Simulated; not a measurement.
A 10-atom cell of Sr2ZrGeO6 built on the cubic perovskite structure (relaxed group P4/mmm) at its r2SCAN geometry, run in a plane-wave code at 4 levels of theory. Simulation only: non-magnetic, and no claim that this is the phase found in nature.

The PBE+SOC input:
```yaml
crystal:
  lattice:
    - [4.0364935125, 0.0, 0.0]
    - [0.0, 4.0364935125, 0.0]
    - [0.0, 0.0, 7.8153199592]
  atoms:
    - { symbol: Sr, position: [0.0, 0.0, 0.7684118668] }
    - { symbol: Ge, position: [0.5, 0.5, 0.0] }
    - { symbol: O, position: [0.0, 0.5, 0.0] }
    - { symbol: O, position: [0.5, 0.0, 0.0] }
    - { symbol: O, position: [0.5, 0.5, 0.7685457035] }
    - { symbol: Sr, position: [0.0, 0.0, 0.2315881332] }
    - { symbol: Zr, position: [0.5, 0.5, 0.5] }
    - { symbol: O, position: [0.0, 0.5, 0.5] }
    - { symbol: O, position: [0.5, 0.0, 0.5] }
    - { symbol: O, position: [0.5, 0.5, 0.2314542965] }
kpoints:
  mp_grid: { grid: [6, 6, 4] }
  band_path:
    path:
      - [0.0, 0.0, 0.0]
      - [0.0, 0.5, 0.0]
      - [0.5, 0.5, 0.0]
      - [0.0, 0.0, 0.5]
      - [0.0, 0.5, 0.5]
      - [0.5, 0.5, 0.5]
    npoints: 1
hamiltonian:
  xc: pbe
scf:
  occupations: { method: fixed }
  n_extra_bands: 12
magnetization:
  noncollinear: true
  spin_orbit: true
output:
  forces: true
  stress: true
  eigenvalues: true
```

Main results, then, where recorded, the levels near the gap in eV from the Fermi energy (columns number the bands from 0), one row a point of the path (Γ, X, M, Z, R, A):
```
Crystal: 10 atoms, lattice volume = 127.337 Å³
Symmetry: 16 space group operations + 16 with time reversal
Magnetic group: BNS 123.340 (UNI 1000)
```
```
Basis set: ecut = 420 eV, 2491 PW (Γ)
k-points: 30 of 144
SCF 1 converged in 11 iterations: F = -18986.208892 eV  dr2 = 8.39e-8
Free energy (F): -18986.208892 eV
Fermi energy:    9.714743 eV
--- Forces (eV/Å), atoms counted from 1 ---
  atom   1  Sr      0.00000      0.00000    -0.02011
  atom   2  Ge      0.00000      0.00000      0.00000
  atom   3  O       0.00000      0.00000      0.00000
  atom   4  O       0.00000      0.00000      0.00000
  atom   5  O       0.00000      0.00000    -0.38684
  atom   6  Sr      0.00000      0.00000      0.02011
  atom   7  Zr      0.00000      0.00000      0.00000
  atom   8  O       0.00000      0.00000      0.00000
  atom   9  O       0.00000      0.00000      0.00000
  atom  10  O       0.00000      0.00000      0.38684
--- Stress (GPa, compression-positive) ---
        4.416823       0.000000       0.000000
        0.000000       4.416823       0.000000
        0.000000       0.000000       4.688287
  P = ⅓ Tr σ = 4.5073 GPa (45.073 kbar)
```
```tsv
band_76	band_77	band_78	band_79	band_80	band_81	band_82	band_83	band_84	band_85	band_86	band_87
-0.797	-0.797	-0.428	-0.428	-0.322	-0.322	2.279	2.279	3.513	3.513	4.089	4.089
-1.007	-1.007	-0.548	-0.548	-0.056	-0.056	4.474	4.474	4.960	4.960	6.110	6.110
-0.038	-0.038	-0.007	-0.007	0.000	0.000	5.788	5.788	5.855	5.855	6.438	6.438
-0.837	-0.837	-0.468	-0.468	-0.350	-0.350	3.380	3.380	3.521	3.521	4.284	4.284
-1.020	-1.020	-0.607	-0.607	-0.240	-0.240	4.531	4.531	5.769	5.769	6.084	6.084
-0.404	-0.404	-0.095	-0.095	-0.074	-0.074	5.788	5.788	5.868	5.868	6.474	6.474
```

The PBE+SOC gap is indirect, 2.28 eV (M to Γ), below the direct gap of 2.60 eV at Γ.

Q: Another run on the same cell gave
```
Basis set: ecut = 500 eV, 3261 PW (Γ)
k-points: 30 of 144
SCF 1 converged in 8 iterations: F = -19033.890848 eV  dr2 = 1.70e-8
Free energy (F): -19033.890848 eV
Fermi energy:    9.356913 eV
--- Forces (eV/Å), atoms counted from 1 ---
  atom   1  Sr      0.00000      0.00000    -0.00127
  atom   2  Ge      0.00000      0.00000      0.00000
  atom   3  O       0.00000      0.00000      0.00000
  atom   4  O       0.00000      0.00000      0.00000
  atom   5  O       0.00000      0.00000    -0.00178
  atom   6  Sr      0.00000      0.00000      0.00127
  atom   7  Zr      0.00000      0.00000      0.00000
  atom   8  O       0.00000      0.00000      0.00000
  atom   9  O       0.00000      0.00000      0.00000
  atom  10  O       0.00000      0.00000      0.00178
--- Stress (GPa, compression-positive) ---
        0.019120       0.000000       0.000000
        0.000000       0.019120       0.000000
        0.000000       0.000000       0.001548
  P = ⅓ Tr σ = 0.0133 GPa (0.133 kbar)
```
```tsv
band_38	band_39	band_40	band_41	band_42	band_43
-0.806	-0.400	-0.400	2.879	4.062	4.655
-1.010	-0.576	-0.049	5.007	5.650	6.669
-0.033	0.000	0.000	6.543	6.543	7.121
-0.846	-0.438	-0.438	3.972	4.069	4.841
-1.022	-0.637	-0.241	5.060	6.511	6.663
-0.403	-0.096	-0.068	6.473	6.473	7.188
```
Which level of theory and mesh gave it?

A: It is r2SCAN, on 6×6×4; the blocks that differ from the first input, but for the band path:
```yaml
hamiltonian:
  xc: r2scan
scf:
  occupations: { method: fixed }
  n_extra_bands: 6
```
(magnetization left out)
r2SCAN gives an indirect gap of 2.88 eV, from M to Γ; the least direct gap is 3.28 eV at Γ. The mean stress is close to zero (0.01 GPa).

Q: In the first input these blocks are replaced (the band path and keys that only write files left aside):
```yaml
kpoints:
  mp_grid: { grid: [4, 4, 2] }
hamiltonian:
  xc: hse06
scf:
  occupations: { method: fixed }
  n_extra_bands: 6
```
(magnetization left out)
What comes out?

A:
```
Basis set: ecut = 420 eV, 2491 PW (Γ)
k-points: 12 of 32
SCF 1 stopped early in 3 iterations: F = -18984.021045 eV  dr2 = 3.08e-4
Exchange kernel: α = 0.2500, screened, ω = 0.2079 Å⁻¹, Wigner–Seitz truncation, v(0) = 1034.5898 eV·Å³, q-mesh 4×4×2
SCF 2 stopped early in 7 iterations: F = -18991.584095 eV  dr2 = 3.96e-6
hybrid outer 1: dexx = +4.396e-2 eV, tail = 9.78e-5 eV
SCF 3 converged in 6 iterations: F = -18991.583848 eV  dr2 = 7.50e-9
hybrid outer 2: dexx = +1.395e-6 eV, tail = 4.29e-8 eV, Δε = 5.15e-3 eV, ΔF = 6.96e-3 eV/Å
Free energy (F): -18991.583848 eV
Fermi energy:    8.574911 eV
--- Forces (eV/Å), atoms counted from 1 ---
  atom   1  Sr      0.00000      0.00000      0.05472
  atom   2  Ge      0.00000      0.00000      0.00000
  atom   3  O       0.00000      0.00000      0.00000
  atom   4  O       0.00000      0.00000      0.00000
  atom   5  O       0.00000      0.00000    -0.02537
  atom   6  Sr      0.00000      0.00000    -0.05472
  atom   7  Zr      0.00000      0.00000      0.00000
  atom   8  O       0.00000      0.00000      0.00000
  atom   9  O       0.00000      0.00000      0.00000
  atom  10  O       0.00000      0.00000      0.02537
--- Stress (GPa, compression-positive) ---
       -1.085286       0.000000       0.000000
        0.000000      -1.085286       0.000000
        0.000000       0.000000      -1.083222
  P = ⅓ Tr σ = -1.0846 GPa (-10.846 kbar)
```
```tsv
band_38	band_39	band_40	band_41	band_42	band_43
-0.816	-0.447	-0.447	3.939	5.096	5.741
-1.077	-0.659	-0.054	6.135	6.857	7.896
-0.008	0.000	0.000	7.551	7.551	8.198
-0.828	-0.503	-0.503	5.069	5.104	5.946
-1.030	-0.746	-0.281	6.191	7.802	7.887
-0.446	-0.069	-0.046	7.595	7.595	8.260
```
HSE06 gives an indirect gap of 3.94 eV, from M to Γ; the least direct gap is 4.39 eV at Γ. The mean pressure at these positions is -1.1 GPa, compression counted positive. The stress of a hybrid is loosely converged here.

Q: In the first input these blocks are replaced (the band path and keys that only write files left aside):
```yaml
kpoints:
  mp_grid: { grid: [4, 4, 2] }
hamiltonian:
  xc: pbe0
scf:
  occupations: { method: fixed }
  n_extra_bands: 6
```
(magnetization left out)
What comes out?

A:
```
Basis set: ecut = 420 eV, 2491 PW (Γ)
k-points: 12 of 32
SCF 1 stopped early in 3 iterations: F = -18984.018881 eV  dr2 = 3.03e-4
SCF 2 stopped early in 7 iterations: F = -18991.484512 eV  dr2 = 4.59e-6
hybrid outer 1: dexx = +5.749e-2 eV, tail = 1.18e-4 eV
SCF 3 converged in 6 iterations: F = -18991.484475 eV  dr2 = 9.72e-10
hybrid outer 2: dexx = +2.330e-6 eV, tail = 4.09e-8 eV, Δε = 4.30e-3 eV, ΔF = 8.60e-3 eV/Å
Free energy (F): -18991.484475 eV
Fermi energy:    8.179273 eV
--- Forces (eV/Å), atoms counted from 1 ---
  atom   1  Sr      0.00000      0.00000      0.05442
  atom   2  Ge      0.00000      0.00000      0.00000
  atom   3  O       0.00000      0.00000      0.00000
  atom   4  O       0.00000      0.00000      0.00000
  atom   5  O       0.00000      0.00000    -0.01630
  atom   6  Sr      0.00000      0.00000    -0.05442
  atom   7  Zr      0.00000      0.00000      0.00000
  atom   8  O       0.00000      0.00000      0.00000
  atom   9  O       0.00000      0.00000      0.00000
  atom  10  O       0.00000      0.00000      0.01630
--- Stress (GPa, compression-positive) ---
       -1.138085       0.000000       0.000000
        0.000000      -1.138085       0.000000
        0.000000       0.000000      -1.160607
  P = ⅓ Tr σ = -1.1456 GPa (-11.456 kbar)
```
```tsv
band_38	band_39	band_40	band_41	band_42	band_43
-0.815	-0.443	-0.443	4.677	5.856	6.508
-1.084	-0.660	-0.058	6.906	7.624	8.684
-0.006	0.000	0.000	8.309	8.309	8.960
-0.828	-0.501	-0.501	5.821	5.864	6.716
-1.039	-0.748	-0.285	6.963	8.580	8.675
-0.451	-0.067	-0.049	8.368	8.368	9.025
```
The PBE0 gap is indirect, 4.68 eV (M to Γ), below the direct gap of 5.12 eV at Γ. With the atoms held, the mean pressure is -1.1 GPa (compression positive). The stress of a hybrid is loosely converged here.

The hybrids run on coarser meshes, which limits their stresses and small splittings of levels.

Totals of different functionals, or with and without spin-orbit coupling, can't be compared.

Only the levels marked +SOC include spin-orbit coupling.

The meshes of the hybrids are coarse, so their gaps aren't converged to the digits shown.

Run times: 7 timed runs behind this (inputs of 10 atoms) took 7.2 to 69 s of wall time each (median 33 s), on 4 threads of AMD EPYC 7R43 (Zen 3). For example: PBE band structure, 7.2 s; r2SCAN single point, 8.5 s; PBE relaxation, 31 s; r2SCAN relaxation, 36 s; PBE0 single point, 51 s; HSE06 single point, 69 s. Launch command: `dft run input.yaml --threads 4 --pin off --max-ram 6451MiB --backend cpu --events-out ev --progress --plain --runs-dir out`. Each time covers all that its run computed. The hosts were shared with other jobs. The program was a development build.
